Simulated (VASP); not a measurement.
Sb2Se3:

```
Sb Se
1.0
     4.06827    0.00000    0.00000
     0.00000    4.06827    0.00000
     0.00000    0.00000    7.53878
Sb Se
2 3
Direct
  0.50000 0.00000 0.25601
  0.00000 0.50000 0.74399
  0.00000 0.00000 0.00000
  0.50000 0.00000 0.63162
  0.00000 0.50000 0.36838
```

The cell was built by a generator and needn't be a form met in nature.

```yaml
Program: VASP 6.6.1
Task: relaxation of cell and atoms
Functional: PBE
Potentials_or_basis: VASP PAW PBE potentials, release 64 (Sb, Se)
Cutoff: 520 eV
k_mesh: 4 × 4 × 2
Occupations: gaussian, width 0.15 eV
Spin: no spin polarisation
```

At the start: pressure 5.5 GPa; volume 24.95 Å³/atom.

Question: How do energy, volume and symmetry change on relaxing?

Answer: Over 10 steps the energy falls by 97.4 meV/atom and the volume is 26.67 Å³/atom (+6.9 %); space group P-4m2 (No. 115, to 0.05 Å).

The path:
| step | energy change (eV) | largest force (eV/Å) | pressure (GPa) | volume (Å³) |
| --- | --- | --- | --- | --- |
| 1 | 0.0000 | 0.5217 | 5.53 | 124.77 |
| 2 | -0.3586 | 0.0612 | -2.99 | 140.72 |
| 3 | -0.3772 | 0.1504 | -1.80 | 137.43 |
| 4 | -0.4689 | 0.1068 | -0.47 | 133.87 |
| 5 | -0.4758 | 0.2164 | 0.20 | 132.47 |
| 6 | -0.4759 | 0.2045 | 0.17 | 132.62 |
| 7 | -0.4759 | 0.1960 | 0.17 | 132.72 |
| 8 | -0.4801 | 0.1687 | -0.04 | 133.07 |
| 9 | -0.4850 | 0.0793 | -0.47 | 134.08 |
| 10 | -0.4872 | 0.0395 | -0.17 | 133.35 |

Final structure:
```
Sb Se
1.0
     3.96945    0.00000    0.00000
     0.00000    3.96945    0.00000
     0.00000    0.00000    8.46297
Sb Se
2 3
Direct
  0.50000 0.00000 0.25456
  0.00000 0.50000 0.74544
  0.00000 0.00000 0.00000
  0.50000 0.00000 0.63543
  0.00000 0.50000 0.36457
```

Cost: the PBE cell relaxation behind this (5 atoms in its input) took 51 s (wall time) on 2 MPI ranks of Intel Xeon Platinum 8488C (Sapphire Rapids). Command: `mpirun -np 2 vasp_std > vasp.out`. The host was shared with other jobs.
